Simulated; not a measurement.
Level of theory: DFT PBE, scalar-relativistic, plane waves, PAW. All cells share a 420 eV cutoff and Γ-centred k meshes spaced at most about 0.3 Å⁻¹ (about 0.25 or finer for metals, 2π included). No spin polarisation.

Temperature and zero-point effects are left out.

Two forms of CsGe₃Cl were relaxed alike.

A.

```
CELL_PARAMETERS angstrom
6.07671 0.00000 0.00000
0.00000 6.07671 0.00000
0.00000 0.00000 6.07671
ATOMIC_POSITIONS crystal
Cs 0.50000 0.50000 0.50000
Ge 0.00000 0.50000 0.50000
Ge 0.50000 0.00000 0.50000
Ge 0.50000 0.50000 0.00000
Cl 0.00000 0.00000 0.00000
```

B.

```
CELL_PARAMETERS angstrom
2.86380 1.65341 7.07485
-2.86380 1.65341 7.07485
0.00000 -3.30683 7.07485
ATOMIC_POSITIONS crystal
Cs 0.50000 0.50000 0.50000
Ge 0.50000 0.50000 0.00000
Ge 0.00000 0.50000 0.50000
Ge 0.50000 0.00000 0.50000
Cl 0.00000 0.00000 0.00000
```

Question: Which form is favoured at zero pressure, and by what margin per atom?

Answer: B is lower, by 1.47 eV/atom. A has the antiperovskite type, space group Pm-3m (No. 221), 44.9 Å³/atom and no gap on its mesh; B has space group R-3m (No. 166), 40.2 Å³/atom and no gap. The shortest distance is 3.04 Å (Cs–Ge) in A and 2.86 Å (Ge–Cl and Ge–Ge) in B. The denser one is the lower, and pressure would at first widen the difference. Even the lower one lies +0.14 eV/atom against the reference forms of the elements (uncorrected), a margin that errors in the energy of the gaseous reference can exceed. In A, around Cs lie 6 Ge at 3.04 Å; around Ge lie 2 Cs at 3.04 Å, 4 Cl at 4.30 Å and 8 Ge at 4.30 Å; Cl is surrounded by 12 Ge at 4.30 Å (long contacts). In B, Cs has 6 Ge at 3.90 Å; around Ge lie 2 Cl at 2.86 Å, 4 Ge at 2.86 Å and 2 Cs at 3.90 Å; Cl is surrounded by 6 Ge at 2.86 Å. Both come from invented guesses.

Cells relaxed within their symmetry can be saddle points.
